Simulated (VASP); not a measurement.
Set up this calculation in VASP 6.6.1, as the native input.

```
Task                   : relaxation of cell and atoms
Functional             : PBE
Potentials or basis    : VASP PAW PBE potentials, release 64 (Ba_sv, Pb_d)
Cutoff                 : 600 eV
k mesh                 : 7 × 7 × 7
Occupations            : fermi-dirac, width 0.05 eV
Spin                   : no spin polarisation
Further INCAR settings : ALGO = Normal; EDIFF = 1e-06; IBRION = 2; EDIFFG = -0.02; NSW = 40; ISIF = 3
```

The structure of BaPb lies in POSCAR:

```
BaPb
1.0
    0.0000000000      3.6184900000      3.6184900000
    3.6184900000      0.0000000000      3.6184900000
    3.6184900000      3.6184900000      0.0000000000
Ba Pb
1 1
Direct
    0.0000000000      0.0000000000      0.0000000000
    0.5000000000      0.5000000000      0.5000000000
```

The cell was built by a generator and needn't be a form met in nature.

These files were run (other wordings do the same):

INCAR

```
PREC = Accurate
ENCUT = 600
EDIFF = 1E-6
ISMEAR = -1
SIGMA = 0.05
LREAL = F
LASPH = T
NELM = 100
ALGO = Normal
ISIF = 3
LWAVE = F
LCHARG = F
GGA = PE
IBRION = 2
NSW = 40
EDIFFG = -0.02
```

KPOINTS

```
Automatic mesh
0
Gamma
  7 7 7
```

Potentials or basis: VASP PAW PBE potentials, release 64 (Ba_sv, Pb_d).

The run is started by

```bash
$ cat potpaw_PBE.64/Ba_sv/POTCAR potpaw_PBE.64/Pb_d/POTCAR > POTCAR
$ mpirun -np 1 vasp_std > vasp.out
```

It gave:

```yaml
Relaxed_volume: 47.61 Å³/atom
Relaxed_cell: a = 5.126 Å, b = 5.126 Å, c = 5.126 Å, α = 60.00°, β = 60.00°, γ = 60.00°
Space_group_after_relaxing_to_0.05_Å: Fm-3m (No. 225)
Energy_gained_by_relaxing: 0.1 meV/atom
Ionic_steps: 2
Pressure_after_relaxing: 0.0 GPa
Band_gap_on_the_k_mesh: none (metal or under the smearing width)
```

Wall time 120 s on 1 thread of AMD EPYC 7571, with other jobs on the host, peak memory 0.24 GiB.
